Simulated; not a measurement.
An input:

```yaml
crystal:
  lattice:
    - [0.0, 2.9540676166, 2.9540676166]
    - [2.9540676166, 0.0, 2.9540676166]
    - [2.9540676166, 2.9540676166, 0.0]
  atoms:
    - { symbol: W, position: [0.125, 0.125, 0.125] }
    - { symbol: W, position: [0.875, 0.875, 0.875] }
hamiltonian:
  xc: pbesol
  pseudopotentials:
    kind: paw
    paw:
      W: "pseudopotentials/W.paw"
basis:
  ecutwfc: 420
  fft_grid_basis: typed
kpoints:
  mp_grid: { grid: [11, 11, 11], shift: [0, 0, 0] }
magnetization:
  spin_polarized: false
scf:
  occupations: { method: fermi_dirac, width: 0.1 }
  lower_state_search: "off"
output:
  stress: true
```

Terminal output

```
Warning: the record states the generating functional pbe (its physics header spells it `PBE`), which answers neither for hamiltonian.xc's functional nor for the pbesol family's — results may be inconsistent (PPs are generated against a specific XC)
Engine: dft, aarch64-unknown-linux-gnu
Pseudopotentials: kind: paw
Pseudopotential: W, paw, valence charge 14, recommended cutoff 420 eV (normal) 
Functional definition: PBEsol
  exchange = pbesol_x
  correlation = pbesol_c
Crystal: 2 atoms, lattice volume = 51.557 Å³
Basis set: ecut = 420 eV, 965 PW (Γ)
Bands: 18, of which v1, the nominal top of the filled ones, is band 14 counted from 1 (13 counted from 0)
Symmetry: 48 space group operations
Space group: Fd-3m (ITA 227), of the structure as read, at distance tolerance 3.7e-5 Å
k-points: 56 of 1331
Non-local potential: W, projectors of the file, l = 0: 3, l = 1: 2, l = 2: 2, l = 3: 1
PAW form: soft (Blöchl's): semilocal exchange-correlation on the pseudo side does not see the compensation charge
PAW frozen core: W, regenerated for the run's functional, and the local potential with it (the file was generated under x = pbe(κ = 0.804, μ = 0.2195149727645171), c = pbe(β = 0.06672455060314922))
PAW one-centre angular grid: W, 590 points (default); XC on 64 Gauss nodes
Initial density: superposition of atomic densities (neutral atoms: chi_scale 0, normalization atom), corrected by the library's trained network
Initial wavefunctions: pseudopotential atomic-orbital guess
Functional: x = pbesol(κ = 0.804, μ = 0.12345679012345678), c = pbesol(β = 0.046)
SCF iter   1: F=—  HF=-20507.416110 eV  |F-HF|=—  |Δ(HF+E_count)|=         —  Δρ=4.90e-3  dr2=4.57e-3  ethr=1.77e-3  ⟨swp⟩=5.1  Hψ=4754  notcnv=0
SCF iter   2: F=—  HF=-20507.416147 eV  |F-HF|=—  |Δ(HF+E_count)|=   3.68e-5  Δρ=2.70e-3  dr2=1.50e-3  ethr=1.63e-5  ⟨swp⟩=1.3  Hψ=1594  notcnv=0
SCF iter   3: F=—  HF=-20507.416340 eV  |F-HF|=—  |Δ(HF+E_count)|=   1.93e-4  Δρ=3.06e-4  dr2=4.68e-5  ethr=5.36e-6  ⟨swp⟩=2.2  Hψ=1697  notcnv=0
SCF iter   4: F=—  HF=-20507.416354 eV  |F-HF|=—  |Δ(HF+E_count)|=   1.44e-5  Δρ=5.27e-5  dr2=9.89e-7  ethr=1.67e-7  ⟨swp⟩=2.0  Hψ=1287  notcnv=0
iter 5 did not close the SCF: its close was put off for the readings that it lacked (scf_convergence_deferred on its scf_iter line)
SCF iter   5: F=-20507.416355 eV  HF=-20507.416355 eV  |F-HF|=1.80e-8  |Δ(HF+E_count)|=   4.82e-7  Δρ=8.37e-6  dr2=2.57e-8  ethr=3.53e-9  ⟨swp⟩=2.0  Hψ=1352  notcnv=0
SCF iter   6: F=-20507.416355 eV  HF=-20507.416355 eV  |F-HF|=5.82e-10  |Δ(HF+E_count)|=   1.82e-8  Δρ=1.83e-6  dr2=2.18e-9  ethr=9.19e-11  ⟨swp⟩=2.2  Hψ=3242  notcnv=0
SCF 1 converged in 6 iterations: F = -20507.416355 eV  dr2 = 2.18e-9
SCF converged after 6 iterations
Free energy (F): -20507.416355 eV
Harris-Foulkes:  -20507.416355 eV  (|F-HF|=5.82e-10)
Internal energy: -20507.319623 eV  (E = F + TS)
E sigma→0 (E₀):  -20507.367989 eV
Entropy (-TS):   -0.096732 eV (-48.366 meV/atom)
Fermi energy:    11.557836 eV
--- Per-component energies (eV) ---
  E_band       = -435.820192
  E_kinetic    = 889.625681
  E_local      = -2268.747619  (includes V_loc(G=0)·N_el)
  E_nonlocal   = 15.405422
  E_hartree    = 824.903178
  E_xc         = -522.474109
  E_vxc        = -467.121509  (∫ρ·V_xc dr)
  E_paw        = -16873.189151  (= ΣΔE_a)
  E_vpaw       = -254.787365  (= ΣTr[D̂ρ^β])
  E_aug_tail   = -0.000135  (compensation charges beyond the density's cutoff)
  E_ewald      = -2573.286476
  E_core_change = 0.443584  (= ΣΔE_core)
  E_smearing   = -0.096732  (= −TS)
  E_closure    = 0.000000  (closes the sum)
  Σ components = -20507.416355   (vs F -20507.416355, Δ=0.00e0)
--- Stress (GPa, compression-positive) ---
       -8.647611       0.000000      -0.000000
       -0.000000      -8.647611      -0.000000
        0.000000      -0.000000      -8.647611
  P = ⅓ Tr σ = -8.6476 GPa (-86.476 kbar)
```

Cost: the PBEsol equation of state behind this (2 atoms in its input) took 1.2 s on 2 threads (processor not recorded). The program was a development build.
